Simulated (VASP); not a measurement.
Here is a VASP 6.6.1 calculation.

The input POSCAR:

```
CuN
1.0
    4.1174116800      2.0587058400      2.0587058400
    2.0587058400      4.1174116800      2.0587058400
    2.0587058400      2.0587058400      4.1174116800
Cu N
2 2
Direct
    0.0000000000      0.0000000000      0.0000000000
    0.5000000000      0.5000000000      0.5000000000
    0.2500000000      0.2500000000      0.2500000000
    0.7500000000      0.7500000000      0.7500000000
```

The input INCAR.step1:

```
  PREC = Accurate
  ENCUT = 520
  EDIFF = 1E-6
  ISMEAR = 0
  SIGMA = 0.0195
  LREAL = False
  LASPH = True
  NELM = 150
  ALGO = Fast
  ISIF = 2
  LWAVE = False
  LCHARG = True
  ISPIN = 2
  MAGMOM = 2 -2 0 0
  LMAXMIX = 4
  LDAU = True
  LDAUTYPE = 2
  LDAUL = 2 -1
  LDAUU = 3.85 0
  LDAUJ = 0 0
  LDAUPRINT = 1
  GGA = PE
  NBANDS = 28
```

File KPOINTS.step1:

```
regular mesh
0
Gamma
  7 7 7
```

The input INCAR.step2:

```
  PREC = Accurate
  ENCUT = 520
  EDIFF = 1E-6
  ISMEAR = -5
  SIGMA = 0.0195
  LREAL = False
  LASPH = True
  NELM = 150
  ALGO = Fast
  ISIF = 2
  LWAVE = False
  LCHARG = False
  ISPIN = 2
  MAGMOM = 2 -2 0 0
  LORBIT = 11
  LMAXMIX = 4
  LDAU = True
  LDAUTYPE = 2
  LDAUL = 2 -1
  LDAUU = 3.85 0
  LDAUJ = 0 0
  LDAUPRINT = 1
  GGA = PE
  NEDOS = 2001
  ICHARG = 11
```

KPOINTS.step2

```
regular mesh
0
Gamma
  11 11 11
```

Potentials or basis: VASP PAW PBE potentials, release 64 (Cu, N).

Run with:

```sh
$ cat potpaw_PBE.64/Cu/POTCAR potpaw_PBE.64/N/POTCAR > POTCAR
$ cp INCAR.step1 INCAR
$ cp KPOINTS.step1 KPOINTS
$ mpirun -np 1 vasp_std > vasp.out
$ cp INCAR.step2 INCAR
$ cp KPOINTS.step2 KPOINTS
$ mpirun -np 1 vasp_std > vasp.out
```

Q: What does it give for the net moment?

A: 0.00 μB per cell.

States per cell in windows of 1 eV (zero at the Fermi level; states under -8 eV left out):
```tsv
from (eV)	up	down	Cu1_d_down	Cu2_d_up	Cu1_d_up	Cu2_d_down	N3_p_up	N3_p_down
-8.0	0.27	0.27	0.04	0.04	0.04	0.04	0.03	0.03
-7.0	1.24	1.24	0.20	0.20	0.20	0.20	0.16	0.16
-6.0	3.03	3.03	0.91	0.91	0.91	0.91	0.28	0.28
-5.0	1.68	1.68	0.65	0.65	0.65	0.65	0.09	0.09
-4.0	3.85	3.85	1.80	1.80	1.80	1.80	0.05	0.05
-3.0	1.52	1.52	0.47	0.47	0.47	0.47	0.14	0.14
-2.0	1.32	1.32	0.32	0.32	0.32	0.32	0.17	0.17
-1.0	1.17	1.17	0.21	0.21	0.21	0.21	0.22	0.22
0.0	1.09	1.09	0.19	0.19	0.19	0.19	0.22	0.22
1.0	0.93	0.93	0.16	0.16	0.16	0.16	0.22	0.22
2.0	0.00	0.00	0.00	0.00	0.00	0.00	0.00	0.00
3.0	0.00	0.00	0.00	0.00	0.00	0.00	0.00	0.00
4.0	0.00	0.00	0.00	0.00	0.00	0.00	0.00	0.00
5.0	0.00	0.00	0.00	0.00	0.00	0.00	0.00	0.00
6.0	0.03	0.03	0.00	0.00	0.00	0.00	0.00	0.00
7.0	0.19	0.19	0.00	0.00	0.00	0.00	0.01	0.01
```

Caveat: the k mesh is coarse (spacing up to 0.36 Å⁻¹), so the values aren't converged. The state reached can hang on the start; a lower one may exist.

The VASP run behind this (4 atoms in its input) took 7.2 min (wall time) on one MPI rank of AMD EPYC 9R45 (Zen 5). The host was shared, so the time is rough.
